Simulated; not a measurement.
All numbers below come from an electronic-structure code, DFT PBE, scalar-relativistic, plane waves, PAW. Settings: cutoff 420 eV, Γ-centred meshes spaced at most about 0.3 Å⁻¹, and about 0.25 Å⁻¹ or finer for metals (2π included), Gaussian smearing. Spin is collinear in cells that carry moments; the others ran without spin or lost their moments.

All energies are static (0 K, no zero-point motion).

Problem. Order these relaxed structures of Zr₂Br by energy, lowest first, with the energy over the lowest of them.
A.
(no moments)
```
CELL_PARAMETERS angstrom
3.31841 0.00000 0.00000
0.00000 3.31841 0.00000
0.00000 0.00000 6.75256
ATOMIC_POSITIONS crystal
Zr 0.00000 0.50000 0.35127
Zr 0.50000 0.00000 0.64873
Br 0.00000 0.00000 0.00000
```

B.
(parallel moments up to 0.4 μB)
```
CELL_PARAMETERS angstrom
5.09740 0.00000 0.00000
-2.54870 4.41448 0.00000
0.00000 0.00000 3.12868
ATOMIC_POSITIONS crystal
Zr 0.33333 0.66667 0.50000
Zr 0.66667 0.33333 0.50000
Br 0.00000 0.00000 0.00000
```

C.
(no moments)
```
CELL_PARAMETERS angstrom
3.25518 0.00000 0.00000
0.00000 3.25518 0.00000
0.00000 0.00000 6.40499
ATOMIC_POSITIONS crystal
Zr 0.50000 0.50000 0.27665
Zr 0.50000 0.50000 0.72335
Br 0.00000 0.00000 0.00000
```

D.
(no moments)
```
CELL_PARAMETERS angstrom
0.00000 3.24781 3.24781
3.24781 0.00000 3.24781
3.24781 3.24781 0.00000
ATOMIC_POSITIONS crystal
Zr 0.25000 0.25000 0.25000
Zr 0.75000 0.75000 0.75000
Br 0.50000 0.50000 0.50000
```

Solution. A (0 meV/atom), C (647 meV/atom), D (682 meV/atom), B (975 meV/atom). Forms: A P-4m2; C P4/mmm; D anti-fluorite type, Fm-3m; B P6/mmm. Counting Br atoms around Zr (those within 1.25 times the shortest such distance or 1.15 times the sum of covalent radii): A has Zr 2; C has Zr 4; D has Zr 4; B has Zr 6. All come from invented guesses.

In P-4m2, P4/mmm, Fm-3m an odd number of electrons in the primitive cell allows no gap without spin; a larger cell or a magnetic state could open one. A magnetic state wasn't ruled out in cells without spin, among them P-4m2, P4/mmm, Fm-3m. The magnetic state reached may not be the lowest. Cells relaxed within their symmetry can be saddle points. Some candidate types were left out of the draw beforehand, so a known form may be missing.
